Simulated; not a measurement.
input.yaml

```yaml
crystal:
  lattice:
    - [-1.4623208797, 1.4623208797, 1.4623208797]
    - [1.4623208797, -1.4623208797, 1.4623208797]
    - [1.4623208797, 1.4623208797, -1.4623208797]
  atoms:
    - { symbol: Mn, position: [0.0, 0.0, 0.0], spin: -0.916 }
hamiltonian:
  xc: rpbe
  pseudopotentials:
    kind: paw
    paw:
      Mn: "pseudopotentials/Mn.paw"
basis:
  ecutwfc: 420
  fft_grid_basis: typed
kpoints:
  mp_grid: { grid: [18, 18, 18], shift: [0, 0, 0] }
magnetization:
  spin_polarized: true
scf:
  occupations: { method: fermi_dirac, width: 0.05 }
  lower_state_search: "off"
output:
  stress: true
```

Terminal output

```
Engine: dft, aarch64-unknown-linux-gnu
Pseudopotentials: kind: paw
Pseudopotential: Mn, paw, valence charge 15, recommended cutoff 420 eV (normal) 
Functional definition: RPBE
  parameter kappa = 0.804
  parameter beta = 0.06672455060314922
  exchange = rpbe_x(kappa = kappa, mu = beta*pi^2/3)
  correlation = pbe_c(beta = beta)
Crystal: 1 atoms, lattice volume = 12.508 Å³
Basis set: ecut = 420 eV, 225 PW (Γ)
Bands: 12, of which v1, the nominal top of the filled ones, is band 8 counted from 1 (7 counted from 0)
Symmetry: 48 space group operations
Space group: Im-3m (ITA 229), of the structure as read, at distance tolerance 2.3e-5 Å
Magnetic group: BNS 229.140 (UNI 1642), of the structure as read, at distance tolerance 2.3e-5 Å
k-points: 195 of 5832
Non-local potential: Mn, projectors of the file, l = 0: 3, l = 1: 2, l = 2: 3, l = 3: 1
PAW form: soft (Blöchl's): semilocal exchange-correlation on the pseudo side does not see the compensation charge
PAW frozen core: Mn, regenerated for the run's functional, and the local potential with it (the file was generated under x = pbe(κ = 0.804, μ = 0.2195149727645171), c = pbe(β = 0.06672455060314922))
PAW one-centre angular grid: Mn, 590 points (default); XC on 64 Gauss nodes
Initial density: superposition of atomic densities (chi_scale 0.1, normalization cell)
Starting moments: Σ|m| = 0.916 μB on 1 of 1 site
Initial wavefunctions: pseudopotential atomic-orbital guess
Functional: x = rpbe, c = pbe(β = 0.06672455060314922)
SCF iter   1: F=—  HF=-3903.396914 eV  |F-HF|=—  |Δ(HF+E_count)|=         —  Δρ=5.36e-2 (↑5.36e-2 ↓5.34e-2)  dr2=9.64e-1  dr2_m=5.43e-3  M=-0.830 μB ∫|m|=0.832 μB  β_m=0.30  ethr=3.10e-3  ⟨swp⟩=3.6  Hψ=21559  notcnv=0
SCF iter   2: F=—  HF=-3903.193995 eV  |F-HF|=—  |Δ(HF+E_count)|=   2.03e-1  Δρ=2.13e-2 (↑1.77e-2 ↓2.13e-2)  dr2=2.62e-2  dr2_m=1.90e-2  M=-0.931 μB ∫|m|=0.935 μB  β_m=1.00  ethr=3.10e-3  ⟨swp⟩=2.8  Hψ=11560  notcnv=0  defer=6
SCF iter   3: F=—  HF=-3903.194067 eV  |F-HF|=—  |Δ(HF+E_count)|=   7.12e-5  Δρ=1.12e-2 (↑1.12e-2 ↓9.75e-3)  dr2=7.69e-3  dr2_m=3.86e-3  M=-0.958 μB ∫|m|=0.978 μB  β_m=1.00  ethr=1.75e-4  ⟨swp⟩=2.4  Hψ=8792  notcnv=0  defer=6
SCF iter   4: F=—  HF=-3903.198893 eV  |F-HF|=—  |Δ(HF+E_count)|=   4.83e-3  Δρ=4.58e-3 (↑4.30e-3 ↓4.58e-3)  dr2=5.15e-5  dr2_m=2.22e-3  M=-0.989 μB ∫|m|=1.016 μB  β_m=0.30  ethr=5.13e-5  ⟨swp⟩=2.1  Hψ=7854  notcnv=0  defer=6
Mixer restart at iter 4: flushing history
spin-set hold released at iteration 4 (site moments contracting): the magnetisation degrees of freedom join the quasi-Newton model from the next iteration; the mixer history was flushed
SCF iter   5: F=—  HF=-3903.207093 eV  |F-HF|=—  |Δ(HF+E_count)|=   8.20e-3  Δρ=6.56e-3 (↑5.37e-3 ↓6.56e-3)  dr2=1.36e-4  dr2_m=4.07e-3  M=-1.011 μB ∫|m|=1.041 μB  β_m=0.55  ethr=3.43e-7  ⟨swp⟩=2.0  Hψ=7648  notcnv=0  defer=6
SCF iter   6: F=—  HF=-3903.218875 eV  |F-HF|=—  |Δ(HF+E_count)|=   1.18e-2  Δρ=7.20e-3 (↑7.20e-3 ↓4.86e-3)  dr2=6.77e-4  dr2_m=4.06e-3  M=-1.069 μB ∫|m|=1.106 μB  β_m=0.82  ethr=3.43e-7  ⟨swp⟩=2.3  Hψ=9127  notcnv=0  defer=6
SCF iter   7: F=—  HF=-3903.226146 eV  |F-HF|=—  |Δ(HF+E_count)|=   7.27e-3  Δρ=1.12e-2 (↑3.94e-3 ↓1.12e-2)  dr2=1.89e-2  dr2_m=1.69e-3  M=-1.131 μB ∫|m|=1.178 μB  β_m=0.38  ethr=3.43e-7  ⟨swp⟩=3.3  Hψ=11486  notcnv=0  defer=6  recentre
SCF iter   8: F=—  HF=-3903.220851 eV  |F-HF|=—  |Δ(HF+E_count)|=   5.29e-3  Δρ=1.87e-3 (↑1.87e-3 ↓1.39e-3)  dr2=2.30e-5  dr2_m=3.03e-4  M=-1.105 μB ∫|m|=1.149 μB  β_m=0.59  ethr=3.43e-7  ⟨swp⟩=3.2  Hψ=11607  notcnv=0  defer=6
SCF iter   9: F=—  HF=-3903.221789 eV  |F-HF|=—  |Δ(HF+E_count)|=   9.38e-4  Δρ=8.38e-4 (↑7.87e-4 ↓8.38e-4)  dr2=5.31e-7  dr2_m=7.51e-5  M=-1.134 μB ∫|m|=1.185 μB  β_m=0.67  ethr=1.54e-7  ⟨swp⟩=2.1  Hψ=8954  notcnv=0  defer=6
SCF iter  10: F=—  HF=-3903.221816 eV  |F-HF|=—  |Δ(HF+E_count)|=   2.71e-5  Δρ=1.53e-4 (↑1.39e-4 ↓1.53e-4)  dr2=3.32e-8  dr2_m=2.44e-6  M=-1.129 μB ∫|m|=1.179 μB  β_m=0.83  ethr=6.67e-10  ⟨swp⟩=4.3  Hψ=15425  notcnv=0
iter 11 did not close the SCF: its close was put off for a magnetic moment that had not settled (scf_convergence_deferred on its scf_iter line)
SCF iter  11: F=-3903.221818 eV  HF=-3903.221818 eV  |F-HF|=8.82e-9  |Δ(HF+E_count)|=   1.84e-6  Δρ=1.02e-5 (↑9.22e-6 ↓1.02e-5)  dr2=7.87e-9  dr2_m=8.43e-9  M=-1.128 μB ∫|m|=1.179 μB  β_m=0.92  ethr=2.21e-10  ⟨swp⟩=4.0  Hψ=13815  notcnv=0
SCF iter  12: F=-3903.221818 eV  HF=-3903.221818 eV  |F-HF|=9.65e-10  |Δ(HF+E_count)|=   2.16e-8  Δρ=5.63e-6 (↑5.63e-6 ↓3.89e-6)  dr2=3.68e-10  dr2_m=2.56e-9  M=-1.128 μB ∫|m|=1.179 μB  ethr=5.25e-11  ⟨swp⟩=2.0  Hψ=14168  notcnv=0
SCF 1 converged in 12 iterations: F = -3903.221818 eV  dr2 = 3.68e-10
SCF converged after 12 iterations
Magnetization: -1.1279 μB (6.9361 up, 8.0639 down)
Absolute magnetization: 1.1789 μB (∫|ρ↑−ρ↓|, with the PAW one-centre terms)
Spin contamination: 0.0152 ħ² per cell (⟨S²⟩ above its minimum at these occupations)
Per-site moments (μB) at R_I (Å): [(-1.143257440128343, 1.0447858000013017)]
Free energy (F): -3903.221818 eV
Harris-Foulkes:  -3903.221818 eV  (|F-HF|=9.65e-10)
Internal energy: -3903.201877 eV  (E = F + TS)
E sigma→0 (E₀):  -3903.211848 eV
Entropy (-TS):   -0.019941 eV (-19.941 meV/atom)
Fermi energy:    17.145992 eV
--- Per-component energies (eV) ---
  E_band       = -203.284246
  E_kinetic    = 303.931842
  E_local      = -1720.734931  (includes V_loc(G=0)·N_el)
  E_nonlocal   = 237.610706
  E_hartree    = 708.040023
  E_xc         = -114.022515
  E_vxc        = -145.774384  (∫ρ·V_xc dr)
  E_paw        = -1302.204596  (= ΣΔE_a)
  E_vpaw       = -294.396486  (= ΣTr[D̂ρ^β])
  E_aug_tail   = -0.000009  (compensation charges beyond the density's cutoff)
  E_ewald      = -2015.772709
  E_core_change = -0.049688  (= ΣΔE_core)
  E_smearing   = -0.019941  (= −TS)
  E_closure    = 0.000000  (closes the sum)
  Σ components = -3903.221818   (vs F -3903.221818, Δ=0.00e0)
--- Stress (GPa, compression-positive) ---
      -19.461208       0.000000      -0.000000
       -0.000000     -19.461208      -0.000000
        0.000000       0.000000     -19.461208
  P = ⅓ Tr σ = -19.4612 GPa (-194.612 kbar)
```

Run time: the RPBE equation of state behind this took 2.5 s of wall time on 2 threads of Arm Neoverse V2. The host was shared, so the time is rough. The program was a development build.
